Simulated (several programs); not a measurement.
What each method gives for CaClBr (Janus 2H monolayer)

CaClBr (Janus 2H monolayer), relaxed with r2SCAN in the unnamed code, was computed with several methods. In-plane lattice: a = 3.993 Å, b = 3.993 Å, γ = 120.0°; thickness between the outer nuclei 3.36 Å. Ca has 3 Cl at 2.79 Å and 3 Br at 2.92 Å; Cl has 3 Ca at 2.79 Å; Br has 3 Ca at 2.92 Å. All values are calculated for a non-magnetic cell, which may be hypothetical.

```cif
data_structure
_symmetry_space_group_name_H-M 'P 1'
_symmetry_Int_Tables_number 1
_cell_length_a 3.9927
_cell_length_b 3.9927
_cell_length_c 30.9239
_cell_angle_alpha 90.000
_cell_angle_beta 90.000
_cell_angle_gamma 120.000
_cell_volume 426.93
loop_
_atom_site_label
_atom_site_type_symbol
_atom_site_fract_x
_atom_site_fract_y
_atom_site_fract_z
_atom_site_occupancy
Ca1 Ca 0.33333 0.66667 0.29344 1
Cl1 Cl 0.66667 0.33333 0.34418 1
Br1 Br 0.66667 0.33333 0.23549 1
```
Two periodic directions, a and b.

Gaps and times are for a single point on this cell. Times are rough, from shared hosts (Arm Neoverse V1; Intel Xeon Processor @ 2.50GHz), and each method has its own mesh and cell size. PM6 (MOPAC), PM7 (MOPAC), GFN1-xTB (tblite), GFN2-xTB (tblite) treat a cluster of cells at its zone centre, which samples few k points: where these miss a band edge, the gap comes out too large for that reason alone. Gaps from k meshes are read at a limited set of points (mesh, symmetry points, PBE's band edges), so each method's own least gap may be somewhat smaller. xTB and the PM methods were fitted mostly to molecules, and can miss a solid's gap by electronvolts. Minimal bases can be far off for gaps. Times of the plane-wave rungs are withheld (a dash), since they come from other jobs, hosts and meshes; the meshes of hybrids and Hartree-Fock don't converge their gaps to the digits shown. GLLB-SC's gap includes the derivative discontinuity. d marks a direct gap, i an indirect one (no mark: not told apart).

```tsv
method	kind	gap (eV)	atoms computed	processor time
PM7 (MOPAC)	semi-empirical	7.08	cluster	–
GFN1-xTB (tblite)	tight binding	3.47	cluster	–
PM6 (MOPAC)	semi-empirical	8.16	cluster	–
GFN2-xTB (tblite)	tight binding	4.77	cluster	–
light PBE (260 eV, its own mesh)	light plane-wave	4.29 i	3	4.2 s
PBE/single zeta (GPAW)	small basis	4.28 d	3	–
PBE	semilocal	4.26 i	3	–
LDA	semilocal	4.04 i	3	–
r2SCAN	semilocal	4.70 i	3	–
GLLB-SC (GPAW)	model potential	7.66	3	–
PBE+SOC	semilocal	4.11 i	3	–
PBE0	hybrid	6.24 i	3	–
HSE06	hybrid	5.51 i	3	–
```

Against HSE06 (5.51 eV) the nearest gap at the points sampled is that of PBE0 (+0.73 eV) and the farthest that of PM6 (MOPAC) (+2.66 eV). HSE06 is only a yardstick of convenience: for gaps this wide it usually falls short of measured ones, so a larger value can be the better one.

Only the rows marked +SOC include spin-orbit coupling.
